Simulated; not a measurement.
# Na2Se: reading a single point

```
Na Se
1.0
     0.00000    3.34394    3.34394
     3.34394    0.00000    3.34394
     3.34394    3.34394    0.00000
Na Se
2 1
Direct
  0.25000 0.25000 0.25000
  0.75000 0.75000 0.75000
  0.00000 0.00000 0.00000
```

The numbers come from plane-wave PAW DFT: PBE, no spin polarisation, 420 eV, 7×7×7 Γ-centred k points, fermi-dirac occupations (width 0.015 eV). Nothing was relaxed.

(1) What is the formation energy?

(2) Metal or insulator? Give the gap.

(3) Describe some of the short contacts.

(4) What is the character of the valence top and the conduction bottom?

Origin: a known structure type with other elements, at an estimated volume, so it need not be a known compound.

## Answers

(1) -1.06 eV an atom against the elements' usual phases (free molecules for gases, crystals otherwise, with no correction for O₂ or N₂), so it is bound against them; other compounds may still compete. Relaxing would lower it.

(2) The gap is 2.21 eV, direct at the points sampled. A semilocal functional usually gives too small a gap.

(3) Na–Se at 2.90 Å: least valence density 0.10 e/Å³ and ELF 0.05 there, a closed-shell (ionic or weak) contact. Na–Na at 3.34 Å: least valence density 0.03 e/Å³ and ELF 0.05 there, so no covalent bond. These are pseudo-fields; inside the PAW spheres they differ from the all-electron ones.

(4) Within 0.7 eV of the edges, the states project mainly on Se p (97 %) below the gap and on Na s (65 %) and Se s (23 %) above it.

Timing: the run behind this (3 atoms in its input) took 19 s on one thread (processor not recorded). The program was a development build.
